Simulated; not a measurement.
A generator proposed this cell of As₂Se₃.

```cif
data_structure
_symmetry_space_group_name_H-M 'P-4m2'
_symmetry_Int_Tables_number 115
_cell_length_a 3.9081
_cell_length_b 3.9081
_cell_length_c 7.9885
_cell_angle_alpha 90.000
_cell_angle_beta 90.000
_cell_angle_gamma 90.000
_cell_volume 122.01
loop_
_atom_site_label
_atom_site_type_symbol
_atom_site_symmetry_multiplicity
_atom_site_Wyckoff_symbol
_atom_site_fract_x
_atom_site_fract_y
_atom_site_fract_z
_atom_site_occupancy
As1 As 2 g 0.50000 0.00000 0.26216 1
Se1 Se 2 g 0.00000 0.50000 0.36525 1
Se2 Se 1 b 0.50000 0.50000 0.00000 1
```

Computed with an electronic-structure code, DFT PBE, scalar-relativistic, plane waves, PAW. Plane waves to 420 eV, a k mesh through Γ of 4×4×2 on the computed 5-atom cell and Gaussian smearing (0.10 eV); no spin polarisation.

Formation energies are uncorrected and refer to the elements' standard structures at the same level.

Question: What does a single point on this coarse mesh give?

Answer: The pressure is -4.4 GPa (the mean over three directions, positive in compression), the largest force is 0.16 eV/Å, and the energy is +0.21 eV/atom against the elements. The shortest distance is 2.86 Å.

Question: How much does it gain on relaxing, and where does it end?

Answer: Relaxing gains about 0.07 eV/atom in 20 ionic steps and ends at +0.147 eV/atom on the finer mesh. The symmetry stays P-4m2 (No. 115). The volume per atom shrinks by 1.5 %, from 24.4 to 24.0 Å³. The shortest distance goes from 2.86 Å (As–Se) to 2.71 Å (As–Se). The ratio c/a of the conventional cell changes by a factor of 1.18. Conventional cell: a = 3.682 Å, c = 8.863 Å. Around As lie 6 Se at 2.71–2.78 Å; around Se on a site of symmetry 2mm lie 4 As at 2.78 Å; Se on a site of symmetry -4m2 has 4 As at 2.71 Å.

The last run used a 10×10×4 mesh (in the run's order of axes) for its 5-atom cell and Gaussian smearing of 0.01 eV. No dispersion correction is applied, so the spacing and binding between layers, chains or molecules are poorly described. The reference forms of As and Se are held partly by dispersion forces, which this level lacks. The relaxation can't lower the symmetry of the start. Symmetry constrained the relaxation, so the result can be a saddle point. Another cell of As2Se3 relaxed alike, in P-3m1, lies 259 meV/atom lower, so this cell isn't the stable form at this level.

Wall time of the runs with 5 atoms in the input, where recorded: PBE single point, 5.1 s; PBE cell relaxation (4 runs), 38 s to 4.1 min each. They ran on one thread of Arm Neoverse V2. Launch command: `dft run input.yaml --threads 1 --pin off --max-ram 2560MiB --backend cpu --events-out ev --progress --plain --runs-dir out`. This isn't a like-for-like benchmark. The hosts were shared with other jobs. The program was a development build.
